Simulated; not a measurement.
Level of theory: DFT PBE, scalar-relativistic, plane waves, PAW. Cutoff 420 eV, Γ-centred meshes of about 0.25 Å⁻¹ or finer for metals and 0.3 Å⁻¹ for insulators (2π included), Gaussian smearing. No spin polarisation.

Temperature and zero-point effects are left out.

Two forms of Cd₂Se₃ were relaxed alike.

A.

```cif
data_structure
_symmetry_space_group_name_H-M 'R-3m:H'
_symmetry_Int_Tables_number 166
_cell_length_a 4.0684
_cell_length_b 4.0684
_cell_length_c 24.8852
_cell_angle_alpha 90.000
_cell_angle_beta 90.000
_cell_angle_gamma 120.000
_cell_volume 356.72
loop_
_atom_site_label
_atom_site_type_symbol
_atom_site_symmetry_multiplicity
_atom_site_Wyckoff_symbol
_atom_site_fract_x
_atom_site_fract_y
_atom_site_fract_z
_atom_site_occupancy
Cd1 Cd 6 c 0.66667 0.33333 0.73454 1
Se1 Se 6 c 0.00000 0.00000 0.79363 1
Se2 Se 3 a 0.00000 0.00000 0.00000 1
```

B.

```cif
data_structure
_symmetry_space_group_name_H-M 'Pn-3m:1'
_symmetry_Int_Tables_number 224
_cell_length_a 6.5674
_cell_length_b 6.5674
_cell_length_c 6.5674
_cell_angle_alpha 90.000
_cell_angle_beta 90.000
_cell_angle_gamma 90.000
_cell_volume 283.26
loop_
_atom_site_label
_atom_site_type_symbol
_atom_site_symmetry_multiplicity
_atom_site_Wyckoff_symbol
_atom_site_fract_x
_atom_site_fract_y
_atom_site_fract_z
_atom_site_occupancy
Cd1 Cd 4 b 0.25000 0.25000 0.25000 1
Se1 Se 6 d 0.00000 0.50000 0.50000 1
```

Question: Which is lower in energy, and by how much?

Answer: A is lower, by 70 meV/atom. A has the tetradymite type, space group R-3m (No. 166), 23.8 Å³/atom and no gap on its mesh; B has space group Pn-3m (No. 224), 28.3 Å³/atom and no gap. Counting Se atoms around Cd (those within 1.25 times the shortest such distance or 1.15 times the sum of covalent radii, 1.27 where that leaves under three), A and B both have Cd 6. Both come from trial cells of a structure search, whose lowest cell (R-3m, 26.0 Å³/atom) lies 150 meV/atom below the lower of the two.

No dispersion correction is applied, so the spacing and binding between layers, chains or molecules are poorly described (R-3m), and this can change margins and order among such cells. Cells relaxed within their symmetry can be saddle points. Some types were kept out of the candidates beforehand, so the set may lack a known form.

Time and hardware: 3 of the runs behind this (PBE cell relaxation; inputs of 5 to 10 atoms) took 2.5 to 5.6 min of wall time each, on one thread of Arm Neoverse V2. Launch command: `dft run input.yaml --threads 1 --pin off --max-ram 2560MiB --backend cpu --events-out ev --progress --plain --runs-dir out`. The hosts were shared with other jobs. The program was a development build.
